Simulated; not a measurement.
Level of theory: DFT PBE, scalar-relativistic, plane waves, PAW. Settings: cutoff 420 eV, Γ-centred meshes spaced at most about 0.3 Å⁻¹, and about 0.25 Å⁻¹ or finer for metals (2π included), Gaussian smearing. No spin polarisation.

All energies are static (0 K, no zero-point motion).

Two forms of RbP3 were relaxed alike.

A.

```
Rb P
1.0
     5.62043    0.00000    0.00000
    -2.81022    4.86744    0.00000
     0.00000    0.00000    9.60907
Rb P
2 6
Direct
  0.33333 0.66667 0.25000
  0.66667 0.33333 0.75000
  0.00000 0.00000 0.25000
  0.00000 0.00000 0.75000
  0.33333 0.66667 0.64637
  0.66667 0.33333 0.14637
  0.33333 0.66667 0.85363
  0.66667 0.33333 0.35363
```

B.

```
Rb P
1.0
     4.13304    2.38621    5.15043
    -4.13304    2.38621    5.15043
     0.00000   -4.77243    5.15043
Rb P
2 6
Direct
  0.24964 0.24964 0.24964
  0.75036 0.75036 0.75036
  0.83643 0.19586 0.83643
  0.83643 0.83643 0.19586
  0.19586 0.83643 0.83643
  0.16357 0.80414 0.16357
  0.80414 0.16357 0.16357
  0.16357 0.16357 0.80414
```

Task: Which form is favoured at zero pressure, and by what margin per atom?

Result: B is lower, by 0.90 eV/atom. A has the anti-Na3As type, space group P6_3/mmc (No. 194), 32.9 Å³/atom and no gap on its mesh; B has space group R-3m (No. 166), 38.1 Å³/atom and a gap of 0.93 eV. Counting P atoms around Rb (those within 1.25 times the shortest such distance or 1.15 times the sum of covalent radii; a plus sign parts nearer from farther groups), A has Rb 9+2 and B has Rb 6+6. A holds P–P pairs (shortest 1.99 Å); B holds P–P units of three or more atoms (shortest 2.18 Å). The lower one is the more open, so pressure narrows the difference. In A, Rb has 9 P at 3.24–3.39 Å and 2 P at 3.81 Å; P on a site of symmetry -6m2 has 3 Rb at 3.24 Å and 6 P at 3.39 Å; around P on a site of symmetry 3m lie 1 P at 1.99 Å, 3 P at 3.39 Å, 3 Rb at 3.39 Å and 1 Rb at 3.81 Å. In B, Rb is surrounded by 6 P at 3.61–3.64 Å and 6 P at 4.23 Å; P is surrounded by 2 P at 2.18 Å, 2 P at 2.97 Å and 2 Rb at 3.61–3.64 Å. Both come from invented guesses.

Kohn–Sham gaps at this level usually fall short of measured ones. Cells relaxed within their symmetry can be saddle points.
